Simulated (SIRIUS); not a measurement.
A run of SIRIUS 7.10.0 is set up as follows.

The input run.py:

```python
import json, subprocess
import numpy as np
from ase import Atoms
from ase.io import read
from ase.calculators.calculator import Calculator, all_changes
from ase.units import Bohr, Hartree, GPa
from ase.calculators.mixing import SumCalculator
from dftd4.ase import DFTD4
from ase.optimize import BFGS
from ase.filters import FrechetCellFilter

class Sirius(Calculator):
    """Writes sirius.json, runs sirius.scf and reads out.json."""
    implemented_properties = ["energy", "free_energy", "forces", "stress", "magmom"]

    def __init__(self, config, files):
        super().__init__()
        self.config, self.files, self.calls = config, files, 0

    def calculate(self, atoms=None, properties=["energy"], system_changes=all_changes):
        super().calculate(atoms, properties, system_changes)
        symbols = atoms.get_chemical_symbols()
        types = list(dict.fromkeys(symbols))
        order = [i for t in types for i, s in enumerate(symbols) if s == t]
        frac = atoms.get_scaled_positions(wrap=False)
        m = atoms.get_initial_magnetic_moments()
        m = m if m.ndim == 2 else np.c_[0 * m, 0 * m, m]
        spin = self.config["parameters"]["num_mag_dims"] > 0
        rows = {t: [list(frac[i]) + (list(m[i]) if spin else []) for i in order if symbols[i] == t] for t in types}
        cell = {"lattice_vectors": (atoms.cell[:] / Bohr).tolist(), "atom_types": types, "atom_files": self.files, "atoms": rows}
        json.dump({**self.config, "unit_cell": cell}, open("sirius.json", "w"), indent=1)
        self.calls += 1
        with open(f"sirius_{self.calls:03d}.out", "w") as log:
            subprocess.run(["sirius.scf", "--input=sirius.json", "--output=out.json"], stdout=log, stderr=subprocess.STDOUT, check=True)
        gs = json.load(open("out.json"))["ground_state"]
        if not gs["converged"]:
            raise RuntimeError("SCF did not converge")
        self.results = {"energy": gs["energy"]["free"] * Hartree, "free_energy": gs["energy"]["free"] * Hartree}
        if "forces" in gs:
            f = np.zeros((len(atoms), 3))
            f[order] = np.array(gs["forces"]) * Hartree / Bohr
            self.results["forces"] = f
        if "stress" in gs:
            s = np.array(gs["stress"]) * Hartree / Bohr**3
            self.results["stress"] = s.flat[[0, 4, 8, 5, 2, 1]]
        if spin:
            self.results["magmom"] = gs["magnetisation"]["total"][2]

atoms = read("POSCAR")

config = {
    "control": {
        "processing_unit": 'cpu',
        "verbosity": 1,
        "print_forces": True,
        "print_stress": True,
    },
    "parameters": {
        "electronic_structure_method": 'pseudopotential',
        "xc_functionals": ['XC_GGA_X_PBE', 'XC_GGA_C_PBE'],
        "gk_cutoff": 7.7,
        "pw_cutoff": 15.4,
        "ngridk": [4, 4, 4],
        "shiftk": [0, 0, 0],
        "smearing": 'fermi_dirac',
        "smearing_width": 0.0018374661,
        "num_bands": 20,
        "num_mag_dims": 0,
        "num_dft_iter": 100,
        "energy_tol": 1e-08,
        "density_tol": 1e-06,
    },
    "iterative_solver": {
        "type": 'davidson',
        "min_tolerance": 1e-09,
        "tolerance_scale": [0.1, 0.25],
    },
    "mixer": {
        "type": 'anderson',
        "beta": 0.7,
        "max_history": 8,
    },
    "settings": {
        "tol_ne": 1e-10,
        "pseudo_grid_cutoff": 6.5,
    },
}
dft = Sirius(config, {'S': 'S.json', 'Ta': 'Ta.json'})
atoms.calc = SumCalculator([dft, DFTD4(method="pbe")])
results = {"symbols": atoms.get_chemical_symbols(), "cell": atoms.cell[:].tolist(), "frac": atoms.get_scaled_positions(wrap=False).tolist(), "steps": []}

def note():
    results["steps"].append({"energy": atoms.get_potential_energy(), "cell": atoms.cell[:].tolist(), "positions": atoms.positions.tolist(),
                             "forces": atoms.get_forces().tolist(), "stress": atoms.get_stress().tolist()})
    json.dump(results, open("results.json", "w"))

opt = BFGS(FrechetCellFilter(atoms, scalar_pressure=0.0 * GPa))
opt.attach(note)
results["converged"] = bool(opt.run(fmax=0.02, steps=30))
print("converged:", results["converged"])
print("cell parameters:", atoms.cell.cellpar().round(5))
print("volume per atom (A^3):", round(atoms.get_volume() / len(atoms), 4))
print(atoms.get_scaled_positions().round(6))
json.dump(results, open("results.json", "w"))
```

POSCAR

```
TaS2
1.0
    0.0000000000      3.0236900000      3.0236900000
    3.0236900000      0.0000000000      3.0236900000
    3.0236900000      3.0236900000      0.0000000000
Ta S
1 2
Direct
    0.0000000000      0.0000000000      0.0000000000
    0.2500000000      0.2500000000      0.2500000000
    0.7500000000      0.7500000000      0.7500000000
```

Potentials or basis: PseudoDojo 0.4.1 PBE standard (scalar relativistic).

Launch:

```bash
$ upf_to_json S.upf
$ upf_to_json Ta.upf
$ OMP_NUM_THREADS=1 python run.py
```

(1) What does it give for the relaxed cell?

(2) Predict the relaxed volume.

(3) What does it give for the dispersion energy per atom?

(4) What does it give for the space group after relaxing (to 0.05 Å)?

Results:

(1) a = 4.226 Å, b = 4.226 Å, c = 4.226 Å, α = 60.00°, β = 60.00°, γ = 60.00°.

(2) 17.79 Å³/atom.

(3) -0.351 eV.

(4) Fm-3m (No. 225).

Caveat: the k mesh is coarse (spacing up to 0.45 Å⁻¹), so the values aren't converged; pairwise dispersion overbinds metals, which lowers pressure and volume.

The PBE+D4 cell relaxation behind this (3 atoms in its input) took 64 s on one thread of Arm Neoverse V2. The host was shared with other jobs, which can slow a run.
